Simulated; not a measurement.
Computed with DFT PBE, scalar-relativistic, plane waves, PAW. All cells share a 420 eV cutoff and Γ-centred k meshes spaced at most about 0.3 Å⁻¹ (about 0.25 or finer for metals, 2π included). Spin is collinear in cells that carry moments; the others ran without spin or lost their moments.

All energies are static (0 K, no zero-point motion).

**Question.** Which of these relaxed structures of TiAl₂C₂ is the lowest in energy?
1.
(no moments)
```cif
data_structure
_symmetry_space_group_name_H-M 'P-6m2'
_symmetry_Int_Tables_number 187
_cell_length_a 3.3494
_cell_length_b 3.3494
_cell_length_c 6.5662
_cell_angle_alpha 90.000
_cell_angle_beta 90.000
_cell_angle_gamma 120.000
_cell_volume 63.79
loop_
_atom_site_label
_atom_site_type_symbol
_atom_site_symmetry_multiplicity
_atom_site_Wyckoff_symbol
_atom_site_fract_x
_atom_site_fract_y
_atom_site_fract_z
_atom_site_occupancy
Ti1 Ti 1 e 0.66667 0.33333 0.00000 1
Al1 Al 2 g 0.00000 0.00000 0.67936 1
C1 C 1 f 0.66667 0.33333 0.50000 1
C2 C 1 c 0.33333 0.66667 0.00000 1
```

2.
(parallel moments up to 0.6 μB)
```cif
data_structure
_symmetry_space_group_name_H-M 'I4/mmm'
_symmetry_Int_Tables_number 139
_cell_length_a 3.8971
_cell_length_b 3.8971
_cell_length_c 7.7378
_cell_angle_alpha 90.000
_cell_angle_beta 90.000
_cell_angle_gamma 90.000
_cell_volume 117.52
loop_
_atom_site_label
_atom_site_type_symbol
_atom_site_symmetry_multiplicity
_atom_site_Wyckoff_symbol
_atom_site_fract_x
_atom_site_fract_y
_atom_site_fract_z
_atom_site_occupancy
Al1 Al 4 e 0.00000 0.00000 0.33334 1
Ti1 Ti 2 a 0.00000 0.00000 0.00000 1
C1 C 4 d 0.00000 0.50000 0.25000 1
```

3.
(no moments)
```cif
data_structure
_symmetry_space_group_name_H-M 'P-6m2'
_symmetry_Int_Tables_number 187
_cell_length_a 3.3610
_cell_length_b 3.3610
_cell_length_c 6.6579
_cell_angle_alpha 90.000
_cell_angle_beta 90.000
_cell_angle_gamma 120.000
_cell_volume 65.13
loop_
_atom_site_label
_atom_site_type_symbol
_atom_site_symmetry_multiplicity
_atom_site_Wyckoff_symbol
_atom_site_fract_x
_atom_site_fract_y
_atom_site_fract_z
_atom_site_occupancy
Ti1 Ti 1 e 0.66667 0.33333 0.00000 1
Al1 Al 2 g 0.00000 0.00000 0.32316 1
C1 C 1 a 0.00000 0.00000 0.00000 1
C2 C 1 d 0.33333 0.66667 0.50000 1
```

**Answer.** 3. The next of these, cell 1, lies 120 meV/atom higher. Forms: cell 3 P-6m2; cell 1 P-6m2; cell 2 I4/mmm. Counting C atoms around Al and Ti (those within 1.25 times the shortest such distance or 1.15 times the sum of covalent radii, 1.27 where that leaves under three): cell 3 has Ti 3, Al 4; cell 1 has Ti 3, Al 3; cell 2 has Ti 8, Al 4. All come from invented guesses. The lowest form computed isn't among them: it has space group P2_1/m (No. 11), 11.0 Å³/atom and lies 0.51 eV/atom below the best shown. Even the lowest of the cells shown lies +0.36 eV/atom against the elements.

The magnetic state reached may not be the lowest. Cells relaxed within their symmetry can be saddle points. Some types were kept out of the candidates beforehand, so the set may lack a known form.
